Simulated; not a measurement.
Structure search for MgCd2Se3

Level of theory: DFT PBE, scalar-relativistic, plane waves, PAW. All cells share a 420 eV cutoff and Γ-centred k meshes spaced at most about 0.3 Å⁻¹ (about 0.25 or finer for metals, 2π included). No spin polarisation.

Energies over the elements count from the elements' standard structures at the same level, with no fitted energy shifts.

All energies are static (0 K, no zero-point motion). The comparison covers the computed candidates alone. For metals, differences of a few meV/atom aren't resolved. No dispersion correction is applied, so the spacing and binding between layers, chains or molecules are poorly described (P-4m2), and this can change margins and order among such cells. Kohn–Sham gaps at this level usually fall short of measured ones. The zero gap of I4/mmm, Cmmm, P6/mmm at 29.7 Å³/atom may come from the functional, which often closes small gaps. The reference form of Se is held partly by dispersion forces, which this level lacks.

Invented guesses were relaxed alike, and ends that match in structure were merged. ΔE counts from the first row. Coordination counts Se atoms around Cd and Mg (those within 1.25 times the shortest such distance or 1.15 times the sum of covalent radii, 1.27 where that leaves under three; a plus sign parts nearer from farther groups; the shortest distance is added where it exceeds 1.18 times the sum of covalent radii). The ends were matched against large subsets of the Crystallography Open Database and the Materials Project, so a missing match doesn't prove that a structure is unreported.

| # | reached from | type and space group | atoms | Å³/atom | coordination | ΔE (meV/atom) | gap on mesh (eV) | in databases | checks |
| --- | --- | --- | --- | --- | --- | --- | --- | --- | --- |
| 1 | Mg and Cd ordered on wurtzite sites | P3m1 (No. 156) | 12 | 28.8 | Mg 4, Cd 4 | 0 | 0.91 | no match | - |
| 2 | Mg and Cd ordered on wurtzite sites | P6_3mc (No. 186) | 12 | 28.8 | Mg 4, Cd 4 | 1 | 1.01 | no match | no imaginary mode on a 2×2×1 q mesh |
| 3 | Mg and Cd ordered on zinc blende sites | P3m1 (No. 156) | 6 | 28.8 | Mg 4, Cd 4 | 1 | 0.96 | no match | no imaginary mode on a 2×2×1 q mesh |
| 4 | Mg and Cd ordered on rock salt sites | P-3m1 (No. 164) | 6 | 22.7 | Mg 6, Cd 6 | 112 | 0.19 | no match | - |
| 5 | Mg and Cd ordered on rock salt sites | I4/mmm (No. 139) | 6 | 22.8 | Mg 6, Cd 6 | 115 | 0.00 | no match | - |
| 6 | Hf2GaSb3 type (P-4m2) | P-4m2 (No. 115) | 6 | 28.5 | Mg 4, Cd 5 | 285 | 0.31 | no match | - |
| 7 | random cell | P6/mmm (No. 191) | 6 | 22.4 | Mg 2+6, Cd 2+3 | 444 | 0.00 | no match | - |
| 8 | CeGa2Ni3 type (Cmmm) | Cmmm (No. 65) | 6 | 28.3 | Mg 2, Cd 4+2 | 590 | 0.00 | no match | - |
| 9 | CsAu3S2 type (P-3m1), changed on relaxing | P6/mmm (No. 191) | 6 | 29.7 | Mg 12 from 4.3 Å, Cd 6 | 865 | 0.00 | no match | - |

The first two are tied within the noise. The first: Space group P3m1 (No. 156), trigonal, a = 4.344 Å, c = 21.162 Å. Mg on its first site has 4 Se at 2.60–2.62 Å; Mg on its second site is surrounded by 4 Se at 2.61–2.62 Å; Cd on its first site is surrounded by 4 Se at 2.67–2.69 Å; Cd on its second site is surrounded by 4 Se at 2.67–2.69 Å; Se on its first site has 4 Mg at 2.60–2.62 Å; 7 more sites not described. Its energy over the elements is −0.837 eV/atom. It lies below the elements, which doesn't yet make it stable against other compounds or structures. An observed structure of this formula, if there is one, may be missing.

```xyz
12
Lattice="4.3436 0.0000 0.0000 -2.1718 3.7617 0.0000 0.0000 0.0000 21.1620" Properties=species:S:1:pos:R:3 pbc="T T T"
Mg    0.0000    0.0000    3.5789
Mg    2.1718    1.2539    6.9494
Cd    0.0000    0.0000   10.4752
Cd    0.0000    0.0000   17.6783
Cd    2.1718    1.2539   14.0755
Cd    2.1718    1.2539    0.1254
Se    0.0000    0.0000    6.1770
Se    0.0000    0.0000   13.1612
Se    0.0000    0.0000   20.3666
Se    2.1718    1.2539    2.8118
Se    2.1718    1.2539    9.5549
Se    2.1718    1.2539   16.7636
```

The second: Space group P6_3mc (No. 186), hexagonal, a = 4.342 Å, c = 21.169 Å. Mg is surrounded by 4 Se at 2.61–2.62 Å; Cd on its first site has 4 Se at 2.67–2.68 Å; around Cd on its second site lie 4 Se at 2.67–2.68 Å; Se on its first site has 4 Cd at 2.67–2.68 Å; 2 more sites not described. Counting Se atoms around Cd and Mg, the first and the second both have Mg 4, Cd 4. Shaken at random and relaxed again, row 2 came back. Cells without such a test can be saddle points.

```
CELL_PARAMETERS angstrom
4.34246 0.00000 0.00000
-2.17123 3.76068 0.00000
0.00000 0.00000 21.16859
ATOMIC_POSITIONS crystal
Mg 0.66667 0.33333 0.33182
Mg 0.33333 0.66667 0.83182
Cd 0.66667 0.33333 0.99846
Cd 0.66667 0.33333 0.66887
Cd 0.33333 0.66667 0.16887
Cd 0.33333 0.66667 0.49846
Se 0.66667 0.33333 0.12528
Se 0.66667 0.33333 0.45489
Se 0.66667 0.33333 0.79568
Se 0.33333 0.66667 0.29568
Se 0.33333 0.66667 0.62528
Se 0.33333 0.66667 0.95489
```
